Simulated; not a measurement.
Level of theory: DFT PBE, scalar-relativistic, plane waves, PAW. Settings: cutoff 420 eV, Γ-centred meshes spaced at most about 0.3 Å⁻¹, and about 0.25 Å⁻¹ or finer for metals (2π included), Gaussian smearing. No spin polarisation.

Formation energies are uncorrected and refer to the elements' standard structures at the same level (O₂ as a molecule).

All energies are static (0 K, no zero-point motion). The comparison covers the computed candidates alone. Weakly bound directions are ill-defined at this level, which has no dispersion term. Spin–orbit coupling, which can matter for Sb, is left out.

A search for SbO₄ gave 12 distinct relaxed structures. Coordination counts O atoms around Sb (those within 1.25 times the shortest such distance or 1.15 times the sum of covalent radii; a plus sign parts nearer from farther groups). Cells relaxed within their symmetry can be saddle points.

Question: What is the best candidate for SbO₄?

Answer: The one with space group Pnnm (No. 58), reached from: a cell proposed by chemical analogy. It has a = 5.121 Å, b = 10.504 Å, c = 2.959 Å, 15.9 Å³/atom, no gap on the mesh. Around Sb lie 4 O at 1.99 Å, 2 O at 2.24 Å and 2 Sb at 2.96 Å; around O on its first site lie 1 O at 1.32 Å and 1 Sb at 2.24 Å; O on its second site has 2 Sb at 1.99 Å. Its energy over the elements is −0.56 eV/atom. A negative formation energy is needed for stability but isn't enough: competing phases decide. An observed structure of this formula, if there is one, may be missing.

```cif
data_structure
_symmetry_space_group_name_H-M 'Pnnm'
_symmetry_Int_Tables_number 58
_cell_length_a 5.1206
_cell_length_b 10.5037
_cell_length_c 2.9592
_cell_angle_alpha 90.000
_cell_angle_beta 90.000
_cell_angle_gamma 90.000
_cell_volume 159.16
loop_
_atom_site_label
_atom_site_type_symbol
_atom_site_symmetry_multiplicity
_atom_site_Wyckoff_symbol
_atom_site_fract_x
_atom_site_fract_y
_atom_site_fract_z
_atom_site_occupancy
Sb1 Sb 2 a 0.50000 0.50000 0.50000 1
O1 O 4 g 0.07518 0.55102 0.50000 1
O2 O 4 g 0.44645 0.37656 0.00000 1
```

Question: How much higher is the I-43m structure with 12.0 Å³/atom and coordination Sb 4+4 (reached from: SiF4 type (I-43m))?

Answer: 0.75 eV/atom. It has no gap on its mesh.

Question: How much higher is the Cmmm structure with 22.0 Å³/atom and coordination Sb 4 (reached from: random cell)?

Answer: 66 meV/atom. It has no gap on its mesh. It holds Sb–Sb nets (shortest 3.03 Å) and O–O pairs (shortest 1.21 Å, as in O₂).
